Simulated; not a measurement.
# CuO, relaxation

Launch command:

```bash
dft run input.yaml --threads 2 --pin off --max-ram 4096MiB --backend cpu --events-out ev --progress --plain --runs-dir out
```

input.yaml:

```yaml
crystal:
  lattice:
    - [0.0, 2.11116494, 2.11116494]
    - [2.11116494, 0.0, 2.11116494]
    - [2.11116494, 2.11116494, 0.0]
  atoms:
    - { symbol: Cu, position: [0.0, 0.0, 0.0], spin: 1.0 }
    - { symbol: O, position: [0.5, 0.5, 0.5] }
kpoints:
  mp_grid: { grid: [10, 10, 10], shift: [0, 0, 0] }
magnetization:
  spin_polarized: true
scf:
  occupations: { method: fermi_dirac }
  lower_state_search: "off"
hamiltonian:
  pseudopotentials: { kind: paw }
  xc: pbe
  hubbard:
    projectors: all-electron-ortho-atomic
    sites: [{ species: Cu, l: d, u_eff: 6.39 }]
basis:
  ecutwfc: 420
  fft_grid_basis: typed
relax:
  max_steps: 60
  cell: { p_target: 20.0 }
output:
  forces: true
  stress: true
  eigenvalues: true
  bader: true
  populations: true
  elf: true
  write_potential: true
  volumetric_format: npy
  dos:
    e_range: [-12, 8]
    de: 0.05
    projected: { site_lists: { Cu: [Cu], O: [O] } }
checkpoint:
  read: saved_state
```

Origin of the cell: a known structure type with other elements, at an estimated volume, so it need not be a known compound.

The smearing width isn't typed, so it takes its default of 0.1 eV.

The saved state is a converged single point of the same cell. Its moments changed on the way.

Steps («new basis» is an SCF on plane waves selected anew at the same cell):

```csv
step,ΔH (meV/atom),max force component (eV/Å),P (GPa),volume (Å³),SCF iterations,step was
1,0.0,0.000,7.47,18.82,14,accepted
2,-24.2,0.000,13.68,18.19,110,accepted
3,-30.3,0.000,21.73,17.59,10,accepted
4,-30.3,0.000,20.09,17.71,9,accepted
5,-30.3,0.000,20.00,17.71,6,accepted
6,-28.1,0.000,19.64,17.71,7,new basis
7,-28.2,0.000,20.00,17.69,7,accepted
8,-28.0,0.000,20.00,17.69,5,new basis
```

Step 1, with forces in eV/Å:

```xyz
2
Lattice="0.000 2.111 2.111 2.111 0.000 2.111 2.111 2.111 0.000" Properties=species:S:1:pos:R:3:forces:R:3 pbc="T T T" step=1
Cu    0.000    0.000    0.000    0.000    0.000    0.000
O     2.111    2.111    2.111    0.000    0.000    0.000
```

Step 2, with forces in eV/Å:

```xyz
2
Lattice="0.000 2.087 2.087 2.087 0.000 2.087 2.087 2.087 0.000" Properties=species:S:1:pos:R:3:forces:R:3 pbc="T T T" step=2
Cu    0.000    0.000    0.000    0.000    0.000    0.000
O     2.087    2.087    2.087    0.000    0.000    0.000
```

Step 3, with forces in eV/Å:

```xyz
2
Lattice="0.000 2.064 2.064 2.064 0.000 2.064 2.064 2.064 0.000" Properties=species:S:1:pos:R:3:forces:R:3 pbc="T T T" step=3
Cu    0.000    0.000    0.000    0.000    0.000    0.000
O     2.064    2.064    2.064    0.000    0.000    0.000
```

Step 6, with forces in eV/Å:

```xyz
2
Lattice="0.000 2.069 2.069 2.069 0.000 2.069 2.069 2.069 0.000" Properties=species:S:1:pos:R:3:forces:R:3 pbc="T T T" step=6
Cu    0.000    0.000    0.000    0.000    0.000    0.000
O     2.069    2.069    2.069    0.000    0.000    0.000
```

Step 8, with forces in eV/Å:

```xyz
2
Lattice="0.000 2.068 2.068 2.068 0.000 2.068 2.068 2.068 0.000" Properties=species:S:1:pos:R:3:forces:R:3 pbc="T T T" step=8
Cu    0.000    0.000    0.000    0.000    0.000    0.000
O     2.068    2.068    2.068    0.000    0.000    0.000
```

```yaml
Enthalpy_lowered_by: 28.0 meV/atom
Volume_change: -6.02 %
Final_pressure: 20.00 GPa
Relaxation_steps_listed: 8
```

Caveats: a starting moment was lost; no moments, though an odd count or open d shells may carry them; the relaxation held the start's symmetry, so the end may be a saddle point; the program can leave such a cell on a higher state.

It ran for 26 s on 2 threads of Intel(R) Xeon(R) 6975P-C (Granite Rapids), with other jobs on the host, peak memory 0.44 GiB, from a saved density.
